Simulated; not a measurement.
## Calculated with an electronic-structure code: LaSBr, relaxation

input.yaml:

```yaml
crystal:
  lattice:
    - [4.430321, 0.0, 0.0]
    - [0.0, 4.430321, 0.0]
    - [0.0, 0.0, 7.865557]
  atoms:
    - { symbol: La, position: [0.0, 0.5, 0.164] }
    - { symbol: La, position: [0.5, 0.0, 0.836] }
    - { symbol: S, position: [0.0, 0.0, 0.0] }
    - { symbol: S, position: [0.5, 0.5, 0.0] }
    - { symbol: Br, position: [0.0, 0.5, 0.635] }
    - { symbol: Br, position: [0.5, 0.0, 0.365] }
  symmetry: { tolerance: 0.0003 }
kpoints:
  mp_grid: { grid: [4, 4, 4], shift: [0, 0, 0] }
magnetization:
  noncollinear: true
  spin_orbit: true
scf:
  occupations: { method: fermi_dirac }
  lower_state_search: "off"
hamiltonian:
  pseudopotentials: { kind: paw_fr }
  xc: pbe
basis:
  ecutwfc: 420
  fft_grid_basis: typed
relax:
  max_steps: 80
output:
  forces: true
  stress: true
  eigenvalues: true
  bader: true
  populations: true
  elf: true
  write_potential: true
  volumetric_format: npy
  dos:
    e_range: [-12, 8]
    de: 0.05
    projected: { site_lists: { Br: [Br], La: [La], S: [S] } }
    method: { smearing: { sigma: 0.1, scheme: gaussian } }
checkpoint:
  read: saved_state
```

The command:

```bash
dft run input.yaml --threads 2 --pin off --max-ram 2560MiB --backend cpu --events-out ev --progress --plain --runs-dir out
```

Origin of the cell: a known structure type with other elements, at an estimated volume, so it need not be a known compound.

The smearing width isn't typed, so it takes its default of 0.1 eV.

The saved state is a converged single point of the same cell.

Steps:

```json
{"step": "1", "ΔF (meV/atom)": "0.0", "max force component (eV/Å)": "5.045", "SCF iterations": "5", "step was": "accepted"}
{"step": "2", "ΔF (meV/atom)": "-236.3", "max force component (eV/Å)": "2.231", "SCF iterations": "6", "step was": "accepted"}
{"step": "3", "ΔF (meV/atom)": "-300.2", "max force component (eV/Å)": "0.487", "SCF iterations": "6", "step was": "accepted"}
{"step": "4", "ΔF (meV/atom)": "-303.0", "max force component (eV/Å)": "0.048", "SCF iterations": "4", "step was": "accepted"}
{"step": "5", "ΔF (meV/atom)": "-303.0", "max force component (eV/Å)": "0.002", "SCF iterations": "4", "step was": "accepted"}
{"step": "6", "ΔF (meV/atom)": "-303.0", "max force component (eV/Å)": "0.002", "SCF iterations": "2", "step was": "accepted"}
```

The starting structure.

Space group P4/nmm (No. 129); the run's cell has a = 4.430 Å, b = 4.430 Å, c = 7.866 Å, α = 90.00°, β = 90.00°, γ = 90.00°. Shortest distances: La–S 2.56 Å, S–S 3.13 Å, Br–La 3.51 Å.

After:

Space group P4/nmm (No. 129); the run's cell has a = 4.430 Å, b = 4.430 Å, c = 7.866 Å, α = 90.00°, β = 90.00°, γ = 90.00°. Shortest distances: La–S 2.76 Å, S–S 3.13 Å, Br–La 3.24 Å.

```yaml
crystal:
  lattice:
    - [4.43032, 0.00000, 0.00000]
    - [0.00000, 4.43032, 0.00000]
    - [0.00000, 0.00000, 7.86556]
  atoms:
    - { symbol: La, position: [0.00000, 0.50000, 0.20927] }
    - { symbol: La, position: [0.50000, 0.00000, 0.79073] }
    - { symbol: S, position: [0.00000, 0.00000, 0.00000] }
    - { symbol: S, position: [0.50000, 0.50000, 0.00000] }
    - { symbol: Br, position: [0.00000, 0.50000, 0.62154] }
    - { symbol: Br, position: [0.50000, 0.00000, 0.37846] }
```

```
Free energy lowered by  : 303.0 meV/atom
Final pressure          : 5.19 GPa
Relaxation steps listed : 6
Gap on the mesh         : 1.63 eV
```

Caveats: the SCF threshold is looser than advised for a stress; the given cell is far from equilibrium, with atoms too close or a volume far off; the relaxation held the start's symmetry, so the end may be a saddle point.

Time: 2.5 min on 2 threads of Arm Neoverse V1 (shared host), peak memory 0.92 GiB, from a saved density.
